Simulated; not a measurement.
**Is this Al₅GaP₆ stable against decomposition?**

Method: DFT PBE, scalar-relativistic, plane waves, PAW. All cells share a 420 eV cutoff and Γ-centred k meshes spaced at most about 0.3 Å⁻¹ (2π included). No spin polarisation.

The zero of energy is the elements' standard structures at the same level; no fitted shifts are applied. The references include black phosphorus.

All energies are static (0 K, no zero-point motion). The reference form of P is held partly by dispersion forces, which this level lacks.

The competitors are the elements and 5 reference phases of this chemical system (from databases or known types: Al3Ga, AlGa3, AlGaP2, AlP, GaP), relaxed at the same level; other known phases may be missing.

The candidate was reached from: Al and Ga ordered on zinc blende sites.

```cif
data_structure
_symmetry_space_group_name_H-M 'P-4m2'
_symmetry_Int_Tables_number 115
_cell_length_a 3.8945
_cell_length_b 3.8945
_cell_length_c 16.5182
_cell_angle_alpha 90.000
_cell_angle_beta 90.000
_cell_angle_gamma 90.000
_cell_volume 250.53
loop_
_atom_site_label
_atom_site_type_symbol
_atom_site_symmetry_multiplicity
_atom_site_Wyckoff_symbol
_atom_site_fract_x
_atom_site_fract_y
_atom_site_fract_z
_atom_site_occupancy
Al1 Al 2 f 0.50000 0.50000 0.83335 1
Al2 Al 2 e 0.00000 0.00000 0.66669 1
Al3 Al 1 c 0.50000 0.50000 0.50000 1
Ga1 Ga 1 a 0.00000 0.00000 0.00000 1
P1 P 2 g 0.50000 0.00000 0.75004 1
P2 P 2 g 0.00000 0.50000 0.58334 1
P3 P 2 g 0.50000 0.00000 0.08369 1
```

The lowest competing mixture at this composition:

```csv
phase,space group,source,share of atoms,ΔE_f (eV/atom)
AlP,F-43m (No. 216),Materials Project,0.8333,-0.633
GaP,F-43m (No. 216),Materials Project,0.1667,-0.432
```

Q: What are the hull's energy here, the candidate's formation energy and its margin?

A: The hull lies at -0.599 eV/atom, the weighted sum of the last column. The candidate has -0.599 eV/atom, which is level with it within the noise. The candidate matches no cell in the subsets of the Crystallography Open Database and the Materials Project at hand. Checks: phonons real on a 2×2×1 q mesh, imaginary between its points (to 22i cm⁻¹, which can come from the interpolation).
